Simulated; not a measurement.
The calculation used DFT PBE, scalar-relativistic, plane waves, PAW. Settings: cutoff 420 eV, Γ-centred meshes spaced at most about 0.3 Å⁻¹, and about 0.25 Å⁻¹ or finer for metals (2π included), Gaussian smearing. No spin polarisation.

These are static total energies at zero pressure.

Compare these two cells of Ga₃AsN₂, each relaxed at this level.

A.

```yaml
crystal:
  lattice:
    - [-1.75337, 1.75337, 7.37411]
    - [1.75337, -1.75337, 7.37411]
    - [1.75337, 1.75337, -7.37411]
  atoms:
    - { symbol: Ga, position: [0.00000, 0.00000, 0.00000] }
    - { symbol: Ga, position: [0.64112, 0.64112, 0.00000] }
    - { symbol: Ga, position: [0.35888, 0.35888, 0.00000] }
    - { symbol: As, position: [0.25000, 0.75000, 0.50000] }
    - { symbol: N, position: [0.56909, 0.06909, 0.50000] }
    - { symbol: N, position: [0.93091, 0.43091, 0.50000] }
```

B.

```yaml
crystal:
  lattice:
    - [3.46782, 0.00000, 0.00000]
    - [-1.73391, 3.00322, 0.00000]
    - [0.00000, 0.00000, 8.79536]
  atoms:
    - { symbol: Ga, position: [0.00000, 0.00000, 0.04782] }
    - { symbol: Ga, position: [0.33333, 0.66667, 0.62527] }
    - { symbol: Ga, position: [0.66667, 0.33333, 0.33603] }
    - { symbol: As, position: [0.33333, 0.66667, 0.90925] }
    - { symbol: N, position: [0.66667, 0.33333, 0.56124] }
    - { symbol: N, position: [0.00000, 0.00000, 0.27040] }
```

Question: Which would you expect to be lower, and how large is the difference?

Answer: A is lower, by 42 meV/atom. A has As and N ordered on zinc blende sites, space group I-4m2 (No. 119), 15.1 Å³/atom and no gap on its mesh; B has As and N ordered on zinc blende sites, space group P3m1 (No. 156), 15.3 Å³/atom and no gap. Counting As or N atoms around Ga (for each partner element, those within 1.25 times its shortest distance or 1.15 times the sum of covalent radii, where it is the nearest in units of that sum or under 1.3), A and B both have Ga 4. Both come from invented guesses.

The zero gap of I-4m2, P3m1 may come from the functional, which often closes small gaps. Cells relaxed within their symmetry can be saddle points.
